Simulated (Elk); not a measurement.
**Eigenvalues along a path: Sn (fcc type)**

```
cell (Å)
  0.0000 2.3609 2.3609
  2.3609 0.0000 2.3609
  2.3609 2.3609 0.0000
atom  nuclear charge  fractional position
  1  50.00  0.0000 0.0000 0.0000
```

The cell is a prototype at a set volume, not relaxed; it needn't be the stable phase.

Level of theory: DFT with PBE, scalar-relativistic, in Elk 11.2.3 (with local patches); a Γ-centred 14×14×14 k mesh, Fermi–Dirac smearing of 0.082 eV, R·Kmax = 7.5, lmax = 8, sphere radii Sn 2.60 bohr, no spin polarisation. all-electron APW+lo with Dirac cores.

This run: fcc structure.

Spin–orbit coupling is left out of the bands (the Dirac cores keep it), which matters for the heavy atoms. Elk's basis wasn't converged run by run.

Path points, in fractions of the reciprocal vectors: Γ (0.000, 0.000, 0.000), X (0.500, 0.000, 0.500), U (0.625, 0.250, 0.625), K (0.375, 0.375, 0.750), L (0.500, 0.500, 0.500), W (0.500, 0.250, 0.750). The distance column jumps between branches of the path. Levels in eV from the Fermi level; bands 4 to 14, counted from the lowest band of the run. The gap is zero.

```
# k(1/Å) point b4 b5 b6 b7 b8 b9 b10 b11 b12 b13 b14
0.000 Γ -21.60 -21.60 -21.60 -21.52 -21.52 -11.41 7.96 7.96 7.96 11.03 11.98
0.190 - -21.61 -21.59 -21.59 -21.52 -21.51 -11.27 7.22 7.22 7.41 9.86 12.95
0.380 - -21.62 -21.56 -21.56 -21.53 -21.50 -10.84 5.88 5.88 6.12 8.58 11.02
0.570 - -21.64 -21.56 -21.53 -21.53 -21.48 -10.11 4.41 4.59 4.59 7.55 8.63
0.760 - -21.66 -21.59 -21.49 -21.49 -21.47 -9.10 2.31 3.52 3.52 6.76 7.04
0.950 - -21.68 -21.61 -21.45 -21.45 -21.45 -7.81 0.02 2.72 2.72 6.11 6.21
1.141 - -21.69 -21.62 -21.44 -21.41 -21.41 -6.26 -2.20 2.23 2.23 5.62 5.88
1.331 X -21.69 -21.63 -21.43 -21.40 -21.40 -4.88 -3.81 2.06 2.06 5.47 5.77
1.487 - -21.69 -21.63 -21.44 -21.41 -21.40 -4.84 -3.70 1.06 2.17 5.67 6.86
1.644 - -21.67 -21.61 -21.45 -21.43 -21.41 -4.77 -3.37 -0.55 2.49 5.91 9.15
1.801 U -21.65 -21.57 -21.47 -21.46 -21.43 -4.88 -2.83 -1.78 3.01 6.30 11.78
2.616 K -21.65 -21.57 -21.47 -21.46 -21.43 -4.88 -2.83 -1.78 3.01 6.30 11.78
2.792 - -21.62 -21.52 -21.50 -21.49 -21.45 -5.73 -2.05 -1.97 3.82 6.92 14.96
2.969 - -21.61 -21.54 -21.52 -21.48 -21.48 -7.05 -1.39 -0.87 4.83 7.76 14.83
3.145 - -21.59 -21.58 -21.53 -21.51 -21.46 -8.33 -0.24 0.46 5.97 8.82 13.35
3.322 - -21.59 -21.58 -21.53 -21.53 -21.47 -9.43 1.23 1.99 7.08 10.11 12.12
3.498 - -21.60 -21.57 -21.56 -21.52 -21.48 -10.29 2.98 3.69 7.85 11.16 11.63
3.674 - -21.60 -21.58 -21.58 -21.52 -21.50 -10.92 4.92 5.51 8.08 10.53 12.34
3.851 - -21.60 -21.60 -21.59 -21.52 -21.51 -11.29 6.87 7.20 8.01 10.40 12.07
4.027 Γ -21.60 -21.60 -21.60 -21.52 -21.52 -11.41 7.96 7.96 7.96 11.03 11.98
4.219 - -21.60 -21.59 -21.59 -21.52 -21.52 -11.26 6.40 7.72 7.72 10.35 12.40
4.411 - -21.60 -21.58 -21.58 -21.51 -21.51 -10.82 3.68 7.21 7.21 10.02 13.10
4.604 - -21.60 -21.58 -21.58 -21.49 -21.49 -10.09 0.98 6.70 6.70 9.85 12.38
4.796 - -21.60 -21.58 -21.58 -21.47 -21.47 -9.07 -1.49 6.30 6.30 9.84 11.50
4.988 - -21.60 -21.59 -21.59 -21.44 -21.44 -7.81 -3.63 6.05 6.05 10.01 10.94
5.180 L -21.60 -21.59 -21.59 -21.43 -21.43 -6.88 -4.85 5.96 5.96 10.29 10.51
5.337 - -21.60 -21.59 -21.58 -21.44 -21.43 -6.80 -4.75 5.03 5.60 9.20 10.72
5.493 - -21.60 -21.59 -21.55 -21.46 -21.43 -6.53 -4.43 3.30 4.53 8.83 10.93
5.650 - -21.60 -21.58 -21.52 -21.48 -21.43 -6.10 -3.92 1.55 3.11 9.13 11.27
5.807 - -21.60 -21.57 -21.51 -21.49 -21.43 -5.52 -3.23 -0.04 1.68 9.79 11.74
5.964 - -21.59 -21.56 -21.54 -21.48 -21.41 -4.86 -2.42 -1.31 0.41 10.67 12.30
6.121 W -21.58 -21.55 -21.55 -21.47 -21.40 -4.50 -1.88 -1.88 -0.29 11.34 12.65
6.287 - -21.61 -21.59 -21.50 -21.47 -21.40 -4.56 -2.71 -0.87 -0.03 9.95 10.33
6.453 - -21.66 -21.61 -21.45 -21.45 -21.40 -4.71 -3.32 0.29 0.65 7.95 8.26
6.620 - -21.69 -21.62 -21.44 -21.42 -21.40 -4.83 -3.69 1.45 1.54 6.26 6.57
6.786 X -21.69 -21.63 -21.43 -21.40 -21.40 -4.88 -3.81 2.06 2.06 5.47 5.77
```

Timing: the Elk run behind this took 12 s (wall time) on one thread of Arm Neoverse V2. The command was `OMP_NUM_THREADS=1 elk`. The host was shared with other jobs.
